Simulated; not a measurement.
# SrCoO3: the cost of one run

Computed with an electronic-structure code (DFT PBE+U (U_eff = 3.3 eV on Co 3d), scalar-relativistic, plane waves, PAW, unless a step's input says otherwise).

## Step 1: The system as given

It takes space group Pm-3m (No. 221, cubic). Conventional cell: a = 3.854 Å, b = 3.854 Å, c = 3.854 Å, α = 90.00°, β = 90.00°, γ = 90.00°. Sr (site symmetry m-3m) has 12 O at 2.73 Å as nearest neighbours. Around Co (site symmetry m-3m) lie 6 O at 1.93 Å. Around O (site symmetry 4/mmm) lie 2 Co at 1.93 Å and 4 Sr at 2.73 Å.

Structure file:

```xyz
5
Lattice="3.8544 0.0000 0.0000 0.0000 3.8544 0.0000 0.0000 0.0000 3.8544" Properties=species:S:1:pos:R:3 pbc="T T T"
Sr    0.0000    0.0000    0.0000
Co    1.9272    1.9272    1.9272
O     1.9272    1.9272    0.0000
O     0.0000    1.9272    1.9272
O     1.9272    0.0000    1.9272
```

This cell comes from an earlier session at PBE+U (U_eff = 3.3 eV on Co 3d): 11.452 Å³/atom at 0.00 GPa, on a 6×6×6 mesh.

## Step 2: Coarse mesh, to find the state of the open shells

input.yaml

```yaml
crystal:
  lattice:
    - [0.0, 3.8543553742, 3.8543553742]
    - [3.8543553742, 0.0, 3.8543553742]
    - [3.8543553742, 3.8543553742, 0.0]
  atoms:
    - { symbol: Sr, position: [0.0, 0.0, 0.0] }
    - { symbol: Co, position: [0.25, 0.25, 0.25], spin: 5.0 }
    - { symbol: O, position: [0.0, 0.0, 0.5] }
    - { symbol: O, position: [0.5, 0.0, 0.0] }
    - { symbol: O, position: [0.0, 0.5, 0.0] }
    - { symbol: Sr, position: [0.5, 0.5, 0.5] }
    - { symbol: Co, position: [0.75, 0.75, 0.75], spin: 5.0 }
    - { symbol: O, position: [0.5, 0.5, 1.0] }
    - { symbol: O, position: [1.0, 0.5, 0.5] }
    - { symbol: O, position: [0.5, 1.0, 0.5] }
basis:
  ecutwfc: 420
  ecutrho_ratio: 4
kpoints:
  mp_grid: { grid: [3, 3, 3] }
hamiltonian:
  xc: pbe
  hubbard: { sites: [{ species: Co, l: d, u_eff: 3.3 }] }
scf:
  occupations: { method: gaussian, width: 0.05 }
output:
  forces: true
  stress: true
  eigenvalues: true
  populations: true
  hubbard: { sites: [{ species: Co, l: d }] }
magnetization:
  spin_polarized: true
```

On the command line:

```
$ dft run input.yaml --threads 2 --pin off --max-ram 5120MiB --backend cpu --events-out ev --progress --plain --runs-dir out
```

What time and memory should one allow on 2 threads of Intel Xeon Platinum 8175M at 2.50GHz (Skylake/Cascade Lake), shared host?

About 5.8 min, with a peak of 0.95 GiB.
